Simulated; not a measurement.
Crystal: PtRh.

```xyz
2
Lattice="0.0000 2.4349 2.4349 2.4349 0.0000 2.4349 2.4349 2.4349 0.0000" Properties=species:S:1:pos:R:3 pbc="T T T"
Rh    2.4349    2.4349    2.4349
Pt    0.0000    0.0000    0.0000
```

The cell was built by a generator and needn't be a form met in nature.

- Program: an electronic-structure code
- Task: relaxation of cell and atoms
- Functional: PBE
- Potentials or basis: built-in PAW
- Cutoff: 420 eV (not typed: the program's choice for these potentials)
- k mesh: 9 × 9 × 9
- Occupations: fermi-dirac, width 0.05 eV
- Spin: no spin polarisation

At the start: volume 14.44 Å³/atom.

Task: Where does the relaxation end?

Result: It ends after 8 steps and the volume is 17.26 Å³/atom (+19.5 %); space group Fm-3m (No. 225, to 0.05 Å).

The path:
| step | energy change (eV) | largest force (eV/Å) | volume (Å³) |
| --- | --- | --- | --- |
| 1 | 0.0000 | 0.0000 | 28.87 |
| 2 | -0.7340 | 0.0000 | 33.30 |
| 3 | -0.7572 | 0.0000 | 34.14 |
| 4 | -0.7591 | 0.0000 | 34.47 |
| 5 | -0.7591 | 0.0000 | 34.49 |
| 6 | -0.7632 | 0.0000 | 34.49 |
| 7 | -0.7632 | 0.0000 | 34.51 |
| 8 | -0.7632 | 0.0000 | 34.51 |

Final structure:
```xyz
2
Lattice="0.0000 2.5842 2.5842 2.5842 0.0000 2.5842 2.5842 2.5842 0.0000" Properties=species:S:1:pos:R:3 pbc="T T T"
Rh    2.5842    2.5842    2.5842
Pt    0.0000    0.0000    0.0000
```

Caveat: the volume moved by over 15 %; the plane-wave basis is chosen anew once the cell has moved, so the energies of steps on either side of that aren't comparable.

Cost: the PBE cell relaxation behind this (2 atoms in its input) took 5.5 s (wall time) on 2 threads of Arm Neoverse V2, with a peak memory of 0.31 GiB. Command: `dft run input.yaml --threads 2 --pin off --max-ram 5632MiB --backend cpu --events-out ev --progress --plain --runs-dir out`. The host was shared, and the program was a development build.
